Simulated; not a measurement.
# ThH2 (I4/mmm): a single-point run

Aim: a sound single-point run of ThH2 (I4/mmm). The structure is shown as the input types it.

Method: DFT PBE, scalar-relativistic, plane waves, PAW.

21 further runs of the same task are left out: 21 set aside as unsound or not needed.

### Step 1. The structure to begin with

The structure is tetragonal, space group I4/mmm (No. 139). The conventional cell has a = 4.100 Å, b = 4.100 Å, c = 5.030 Å, α = 90.00°, β = 90.00°, γ = 90.00°. Th (site symmetry 4/mmm) is surrounded by 8 H at 2.40 Å. H (site symmetry -4m2) has 4 Th at 2.40 Å as nearest neighbours.

As a file:

```
Th H
1.0
    -2.05000    2.05000    2.51500
     2.05000   -2.05000    2.51500
     2.05000    2.05000   -2.51500
Th H
1 2
Direct
  0.00000 0.00000 0.00000
  0.75000 0.25000 0.50000
  0.25000 0.75000 0.50000
```

### Step 2. The calculation

File input.yaml:

```yaml
crystal:
  lattice:
    - [-2.0500008082, 2.0500008082, 2.5150009914]
    - [2.0500008082, -2.0500008082, 2.5150009914]
    - [2.0500008082, 2.0500008082, -2.5150009914]
  atoms:
    - { symbol: Th, position: [0.0, 0.0, 0.0] }
    - { symbol: H, position: [0.75, 0.25, 0.5] }
    - { symbol: H, position: [0.25, 0.75, 0.5] }
basis:
  ecutwfc: 420
  ecutrho_ratio: 4
kpoints:
  mp_grid: { grid: [8, 8, 8] }
hamiltonian:
  xc: pbe
scf:
  occupations: { method: fixed }
  max_iter: 100
output:
  forces: true
  stress: true
```

Run with:

```console
$ dft run input.yaml --threads 4 --pin off --max-ram 6144MiB --backend cpu --events-out ev --progress --plain --runs-dir out
```

The log of the run:

```text
Warning: RAYON_NUM_THREADS=4 ignored (pool sized by the plan → 4); use --threads N
Engine: dft, aarch64-unknown-linux-gnu
Pseudopotentials: kind: paw
Pseudopotential: Th, paw, valence charge 12, recommended cutoff 420 eV (normal), Th.paw
Pseudopotential: H, paw, valence charge 1, recommended cutoff 420 eV (normal), H.paw
Functional definition: PBE
  parameter kappa = 0.804
  parameter beta = 0.06672455060314922
  exchange = pbe_x(kappa = kappa, mu = beta*pi^2/3)
  correlation = pbe_c(beta = beta)
Crystal: 3 atoms, lattice volume = 42.277 Å³
Basis set: ecut = 420 eV, 845 PW (Γ), exchange–correlation on 54×54×54 points (8 copies of the dense FFT grid, shifted against one another)
Bands: 11, of which v1, the nominal top of the filled ones, is band 7 counted from 1 (6 counted from 0)
Symmetry: 16 space group operations
Space group: I4/mmm (ITA 139), of the structure as read, at distance tolerance 3.5e-5 Å
k-points: 59 of 512
Non-local potential: Th, projectors of the file, l = 0: 3, l = 1: 2, l = 2: 2, l = 3: 3
Non-local potential: H, projectors of the file, l = 0: 2, l = 1: 1
PAW form: soft (Blöchl's): semilocal exchange-correlation on the pseudo side does not see the compensation charge
PAW one-centre angular grid: Th, 590 points (default); XC on 64 Gauss nodes
PAW one-centre angular grid: H, 110 points (default); XC on 64 Gauss nodes
Initial density: superposition of atomic densities (neutral atoms: chi_scale 0, normalization atom), corrected by the library's trained network
Initial wavefunctions: pseudopotential atomic-orbital guess
Functional: x = pbe(κ = 0.804, μ = 0.2195149727645171), c = pbe(β = 0.06672455060314922)
SCF iter   1: F=—  HF=-13266.817955 eV  |F-HF|=—  |Δ(HF+E_count)|=         —  Δρ=3.17e-3  dr2=1.48e-3  ethr=1.77e-3  ⟨swp⟩=3.0  Hψ=3032  notcnv=0  defer=91
preconditioner: auto → none  [insulator: Δε(μ)=0.035 eV  Ē_g=11.838 eV  n_scr=12 (ndim 8)  ℏωp=19.8 eV  f_vac=0.000  ε∞_Penn≈3.8]
SCF iter   2: F=—  HF=-13266.818515 eV  |F-HF|=—  |Δ(HF+E_count)|=   5.60e-4  Δρ=1.58e-3  dr2=2.77e-4  ethr=1.05e-5  ⟨swp⟩=2.7  Hψ=1653  notcnv=0  defer=116
SCF iter   3: F=—  HF=-13266.818859 eV  |F-HF|=—  |Δ(HF+E_count)|=   3.45e-4  Δρ=1.93e-4  dr2=9.01e-6  ethr=1.98e-6  ⟨swp⟩=2.7  Hψ=1065  notcnv=0  defer=116
SCF iter   4: F=—  HF=-13266.818861 eV  |F-HF|=—  |Δ(HF+E_count)|=   1.56e-6  Δρ=4.58e-5  dr2=8.10e-7  ethr=6.44e-8  ⟨swp⟩=2.0  Hψ=1083  notcnv=0  defer=101
iter 5 did not close the SCF: its close was put off for the readings that it lacked (scf_convergence_deferred on its scf_iter line)
SCF iter   5: F=-13266.818861 eV  HF=-13266.818861 eV  |F-HF|=1.23e-8  |Δ(HF+E_count)|=   1.39e-7  Δρ=1.07e-5  dr2=1.41e-8  ethr=5.78e-9  ⟨swp⟩=2.5  Hψ=1009  notcnv=0  defer=55
SCF iter   6: F=-13266.818861 eV  HF=-13266.818861 eV  |F-HF|=5.09e-11  |Δ(HF+E_count)|=   1.08e-8  Δρ=8.98e-7  dr2=1.46e-10  ethr=1.01e-10  ⟨swp⟩=4.7  Hψ=3316  notcnv=0
WARN: a fill by count may have filled part of one level: at k-index 0 the highest filled band, 12.431621 eV, and the lowest empty band, 12.431621 eV, stand 0.000e0 eV apart, within the solve's uncertainty, 3.162e-4 eV. If they are one level, whatever splits it, however little, can move the result. A smearing (`scf.occupations.method` with a `width`) well over the split that the run's distortions make, where the deck can take one, can fill the level evenly. On an open shell (a free atom, a radical) an even fill, a smearing's or one that the run's symmetry operations hold, can lie tenths of an eV above a state that splits the level, and an energy difference taken against it is then off by as much. To look for that state on an open shell, re-run with `crystal.symmetry.detect: false`, without `crystal.symmetry.time_reversal: true` (on a non-collinear deck from a starting moment too), where the deck allows it, and compare the energies; that run can end on one of several states, or fail to converge. If the gap is true, a tighter SCF threshold (`scf.convergence.dr2_threshold`, or `saddle.dr2_threshold`, `phonons.dr2_threshold` by `fd` or `hamiltonian.hubbard.lr.dr2_threshold` where that key governs the SCF) lowers that uncertainty; where it stays it is the eigensolver's: a larger `scf.n_extra_bands` or, on support functions, `scf.eigensolver.kind: davidson` lowers it. See `scf.occupations.method`, Limitations, in the input reference
SCF 1 converged in 6 iterations: F = -13266.818861 eV  dr2 = 1.46e-10
SCF converged after 6 iterations
Free energy (F): -13266.818861 eV
Harris-Foulkes:  -13266.818861 eV  (|F-HF|=5.09e-11)
Internal energy: -13266.818861 eV  (E = F + TS)
E sigma→0 (E₀):  -13266.818861 eV
Fermi energy:    12.748598 eV
--- Per-component energies (eV) ---
  E_band       = -36.162875
  E_kinetic    = 250.960550
  E_local      = -393.870163  (includes V_loc(G=0)·N_el)
  E_nonlocal   = 159.826742
  E_hartree    = 97.232385
  E_xc         = -406.808775
  E_vxc        = -200.717742  (∫ρ·V_xc dr)
  E_paw        = -12048.811241  (= ΣΔE_a)
  E_vpaw       = -46.824536  (= ΣTr[D̂ρ^β])
  E_aug_tail   = -0.002432  (compensation charges beyond the density's cutoff)
  E_ewald      = -925.345926
  E_smearing   = -0.000000  (= −TS)
  E_closure    = 0.000000  (closes the sum)
  Σ components = -13266.818861   (vs F -13266.818861, Δ=0.00e0)
--- Forces (eV/Å), atoms counted from 1 ---
  atom   1  Th     0.00000000     0.00000000    -0.00000000
  atom   2  H      0.00000000    -0.00000000     0.00000000
  atom   3  H      0.00000000    -0.00000000     0.00000000
  max |Σ_I F_I| component: 3.39e-20 eV/Å
--- Stress (GPa, compression-positive) ---
       -3.338049       0.000000       0.000000
        0.000000      -3.338049      -0.000000
        0.000000       0.000000      -2.932548
  P = ⅓ Tr σ = -3.2029 GPa (-32.029 kbar)
--- Band table (eV; the first three rows and the last of 59) ---
  k-point 0: bands = ["-27.6592", "-5.0254", "-5.0254", "-4.9724", "4.4184", "8.7394", "12.4316", "12.4316", "13.3675", "13.4825", "13.4825"]
  k-point 1: bands = ["-27.6453", "-5.2566", "-5.0565", "-5.0426", "4.9750", "8.2863", "12.7486", "12.7839", "12.9567", "13.1922", "13.8397"]
  k-point 2: bands = ["-27.6115", "-5.7501", "-5.2065", "-5.1309", "6.3650", "7.5139", "11.4651", "13.2585", "13.3983", "13.7533", "14.1477"]
  k-point 58: bands = ["-27.5276", "-6.1718", "-5.6118", "-5.6118", "5.8436", "9.6264", "9.7141", "13.6879", "13.7314", "13.7314", "14.5833"]
```

Wall time 0.7 s (4 threads of Arm Neoverse V1, shared host); peak memory 0.33 GiB.

### Step 3. Checking the result

The run converged and reported no error, with warnings (band overlap at count, metallic iterate, unresolved pair at count). Its log warns: «a fill by count may have filled part of one level: at k-index 0 the highest filled band, 12.431621 eV, and the lowest empty band, 12.431621 eV, stand 0.000e0 eV apart ...»

In the input, scf.occupations.method is fixed; scf.occupations.width is missing. The risk: fixed occupations where they can't hold. It still converged here, which does not make the setting sound.

Run again and compare: set scf.occupations.method to gaussian and scf.occupations.width to 0.05.

### Step 4. Second run, to compare

Other changes include scf.max_iter, output requests.

input.yaml: that of step 2 with these lines changed.

```diff
@@ -17,4 +17,3 @@
 scf:
-  occupations: { method: fixed }
-  max_iter: 100
+  occupations: { method: gaussian, width: 0.05 }
 output:
@@ -22 +21,2 @@
   stress: true
+  eigenvalues: true
```

Run with:

```console
$ dft run input.yaml --threads 4 --pin off --max-ram 6144MiB --backend cpu --events-out ev --progress --plain --runs-dir out
```

The main lines of its log:

```text
[...]
Basis set: ecut = 420 eV, 845 PW (Γ), exchange–correlation on 54×54×54 points (8 copies of the dense FFT grid, shifted against one another)
[...]
k-points: 59 of 512
[...]
SCF iter   1: F=—  HF=-13266.840911 eV  |F-HF|=—  |Δ(HF+E_count)|=         —  Δρ=3.20e-3  dr2=1.87e-3  ethr=1.77e-3  ⟨swp⟩=4.0  Hψ=3155  notcnv=0
preconditioner: auto → Kerker (q_TF=auto, 2.269 Å⁻¹)  [metal: Δε(μ)=0.037 eV  Ē_g=12.030 eV  σ=0.050 eV  W_gap=0.40  n_scr=12 (ndim 8)  ℏωp=19.8 eV  f_vac=0.000  D(μ)=1.52/eV (n_scr^D=14)]
SCF iter   2: F=—  HF=-13266.841959 eV  |F-HF|=—  |Δ(HF+E_count)|=   1.05e-3  Δρ=1.84e-3  dr2=6.95e-4  ethr=1.33e-5  ⟨swp⟩=2.8  Hψ=1554  notcnv=0
[...]
SCF iter   5: F=-13266.842235 eV  HF=-13266.842235 eV  |F-HF|=2.65e-8  |Δ(HF+E_count)|=   1.02e-7  Δρ=1.44e-5  dr2=5.50e-8  ethr=7.30e-9  ⟨swp⟩=2.4  Hψ=1070  notcnv=0
SCF iter   6: F=-13266.842235 eV  HF=-13266.842235 eV  |F-HF|=1.09e-10  |Δ(HF+E_count)|=   3.14e-8  Δρ=2.54e-6  dr2=2.67e-9  ethr=3.93e-10  ⟨swp⟩=2.8  Hψ=2382  notcnv=0
[...]
SCF converged after 6 iterations
Free energy (F): -13266.842235 eV
[...]
E sigma→0 (E₀):  -13266.841282 eV
[...]
Fermi energy:    12.485052 eV
[...]
  P = ⅓ Tr σ = -3.3238 GPa (-33.238 kbar)
[...]
```

It took 1.1 s on 4 threads of Arm Neoverse V1, shared host; peak memory 0.33 GiB.

| run | ending | energy change | pressure (GPa) | gap (eV) | force (eV/Å) | cycles | time |
| --- | --- | --- | --- | --- | --- | --- | --- |
| first try | converged | +7.5 meV/atom (σ→0) | -3.2 | 0.00 | 0.00 | 6 | 0.7 s |
| second try | converged | 0 | -3.3 | 0.00 | 0.00 | 6 | 1.1 s |

### Step 5. What came out

| quantity | value |
| --- | --- |
| first try | converged, 6 SCF cycles |
| fault in the input | fixed occupations where they can't hold |
| second try | converged, 6 SCF cycles |
| energy (zero set by the potentials) | -13266.8422 eV |
| pressure | -3.32 GPa |
| gap on the mesh | none (metal on this mesh) |
| largest force | 0.000 eV/Å |

**Reading.** Both runs converge, but the first lies +7.5 meV/atom from the second. Only the second answers the question as it was meant.
